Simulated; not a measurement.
input.yaml

```yaml
crystal:
  lattice:
    - [0.0, 2.4178648706, 2.4178648706]
    - [2.4178648706, 0.0, 2.4178648706]
    - [2.4178648706, 2.4178648706, 0.0]
  atoms:
    - { symbol: Sb, position: [0.0, 0.0, 0.0] }
hamiltonian:
  xc: r2scan
  pseudopotentials:
    kind: paw
    paw:
      Sb: "pseudopotentials/Sb.paw"
basis:
  ecutwfc: 500
  fft_grid_basis: typed
kpoints:
  mp_grid: { grid: [13, 13, 13], shift: [0, 0, 0] }
magnetization:
  spin_polarized: false
scf:
  occupations: { method: fermi_dirac, width: 0.1 }
  lower_state_search: "off"
output:
  stress: true
  write_density: true
  write_potential: true
  elf: true
  volumetric_format: npy
```

Terminal output

```
Engine: dft, x86_64-unknown-linux-gnu
Pseudopotentials: kind: paw
Pseudopotential: Sb, paw, valence charge 15, recommended cutoff 500 eV (meta_gga) 
Functional definition: r2SCAN
  parameter k0 = 0.174
  parameter k1 = 0.065
  parameter a1 = 4.9479
  exchange = r2scan_x(k0 = k0, k1 = k1, a1 = a1)
  correlation = r2scan_c
Crystal: 1 atoms, lattice volume = 28.270 Å³
Basis set: ecut = 500 eV, 725 PW (Γ), exchange–correlation on 100×100×100 points (64 copies of the dense FFT grid, shifted against one another)
Bands: 12, of which v1, the nominal top of the filled ones, is band 8 counted from 1 (7 counted from 0)
Symmetry: 48 space group operations
Space group: Fm-3m (ITA 225), of the structure as read, at distance tolerance 3.0e-5 Å
k-points: 84 of 2197
Non-local potential: Sb, projectors of the file, l = 0: 2, l = 1: 2, l = 2: 2, l = 3: 2
PAW form: soft (Blöchl's): semilocal exchange-correlation on the pseudo side does not see the compensation charge
PAW frozen core: Sb, regenerated for the run's functional (the file was generated under x = pbe(κ = 0.804, μ = 0.2195149727645171), c = pbe(β = 0.06672455060314922))
PAW one-centre angular grid: Sb, 590 points (default); XC on 160 Gauss nodes
Initial density: superposition of atomic densities (neutral atoms: chi_scale 0, normalization atom), corrected by the library's trained network
Initial wavefunctions: pseudopotential atomic-orbital guess
Functional: x = r2scan, c = r2scan; τ floored in thin density (d = 2e-4 eV/Å³)
SCF iter   1: F=-6498.649841 eV  HF=-6498.645177 eV  |F-HF|=4.66e-3  |Δ(HF+E_count)|=         —  Δρ=4.08e-3  dr2=1.56e-3  dr2_τ=1.90e-4  ethr=1.77e-3  ⟨swp⟩=5.0  Hψ=6215  notcnv=0
SCF iter   2: F=-6498.649765 eV  HF=-6498.649449 eV  |F-HF|=3.16e-4  |Δ(HF+E_count)|=   4.27e-3  Δρ=2.43e-3  dr2=6.15e-4  dr2_τ=1.44e-5  ethr=1.04e-5  ⟨swp⟩=2.5  Hψ=2720  notcnv=0  defer=16
SCF iter   3: F=-6498.649815 eV  HF=-6498.649807 eV  |F-HF|=8.13e-6  |Δ(HF+E_count)|=   3.58e-4  Δρ=2.15e-4  dr2=7.10e-6  dr2_τ=1.40e-6  ethr=4.10e-6  ⟨swp⟩=2.0  Hψ=1521  notcnv=0  defer=16
SCF iter   4: F=-6498.649823 eV  HF=-6498.649820 eV  |F-HF|=2.40e-6  |Δ(HF+E_count)|=   1.32e-5  Δρ=7.30e-5  dr2=7.51e-7  dr2_τ=1.41e-8  ethr=4.73e-8  ⟨swp⟩=2.0  Hψ=1627  notcnv=0  defer=16
iter 5 did not close the SCF: its close was put off for the readings that it lacked (scf_convergence_deferred on its scf_iter line)
SCF iter   5: F=-6498.649823 eV  HF=-6498.649823 eV  |F-HF|=1.46e-7  |Δ(HF+E_count)|=   2.92e-6  Δρ=1.53e-5  dr2=6.93e-8  dr2_τ=1.45e-9  ethr=5.01e-9  ⟨swp⟩=2.6  Hψ=1470  notcnv=0  defer=16
SCF iter   6: F=-6498.649823 eV  HF=-6498.649823 eV  |F-HF|=7.23e-9  |Δ(HF+E_count)|=   1.79e-7  Δρ=4.54e-6  dr2=5.16e-9  dr2_τ=1.34e-10  ethr=4.62e-10  ⟨swp⟩=7.7  Hψ=6409  notcnv=0
SCF 1 converged in 6 iterations: F = -6498.649823 eV  dr2 = 5.16e-9
SCF converged after 6 iterations
Free energy (F): -6498.649823 eV
Harris-Foulkes:  -6498.649823 eV  (|F-HF|=7.23e-9)
Internal energy: -6498.624675 eV  (E = F + TS)
E sigma→0 (E₀):  -6498.637249 eV
Entropy (-TS):   -0.025149 eV (-25.149 meV/atom)
Fermi energy:    10.825003 eV
--- Per-component energies (eV) ---
  E_band       = -165.720295
  E_kinetic    = 204.956514
  E_local      = -1472.421058  (includes V_loc(G=0)·N_el)
  E_nonlocal   = 361.995403
  E_hartree    = 669.740011
  E_xc         = -126.765214
  E_vxc        = -102.238911  (∫ρ·V_xc dr)
  E_paw        = -4600.716435  (= ΣΔE_a)
  E_vpaw       = -504.558714  (= ΣTr[D̂ρ^β])
  E_aug_tail   = -0.000001  (compensation charges beyond the density's cutoff)
  E_vtau       = 7.067786  (kinetic-family band-sum trace: ∫τ·v_τ [+ j·A + Jᵃ·Aᵃ] dr)
  E_ewald      = -1535.919933
  E_core_change = 0.506037  (= ΣΔE_core)
  E_smearing   = -0.025149  (= −TS)
  E_closure    = 0.000000  (closes the sum)
  Σ components = -6498.649823   (vs F -6498.649823, Δ=0.00e0)
--- Stress (GPa, compression-positive) ---
       -2.137585       0.000000       0.000000
       -0.000000      -2.137585      -0.000000
        0.000000       0.000000      -2.137585
  P = ⅓ Tr σ = -2.1376 GPa (-21.376 kbar)
--- Band table (eV; the first three rows and the last of 84) ---
  k-point 0: bands = ["-19.3134", "-19.3134", "-19.3134", "-19.2797", "-19.2797", "-2.3369", "16.1126", "16.1126", "16.1126", "21.5937", "21.5937", "21.5937"]
  k-point 1: bands = ["-19.3128", "-19.3111", "-19.3111", "-19.2796", "-19.2796", "-2.2183", "15.0552", "15.9618", "15.9618", "20.5794", "21.8633", "21.8633"]
  k-point 2: bands = ["-19.3112", "-19.3062", "-19.3062", "-19.2777", "-19.2777", "-1.8640", "12.9022", "15.6017", "15.6017", "20.0143", "22.3894", "22.3894"]
  k-point 83: bands = ["-19.3022", "-19.2973", "-19.2823", "-19.2622", "-19.2314", "3.1368", "7.3653", "7.9602", "9.7091", "20.3632", "21.6183", "22.7007"]
```

Launched by

```sh
dft run input.yaml --threads 1 --pin off --max-ram 3584MiB --backend cpu --events-out ev --progress --plain --runs-dir out
```

On 1 thread of Intel(R) Xeon(R) Platinum 8259CL CPU @ 2.50GHz (Skylake/Cascade Lake) (shared host) this took about 7 s of wall time and 7 s of CPU time.
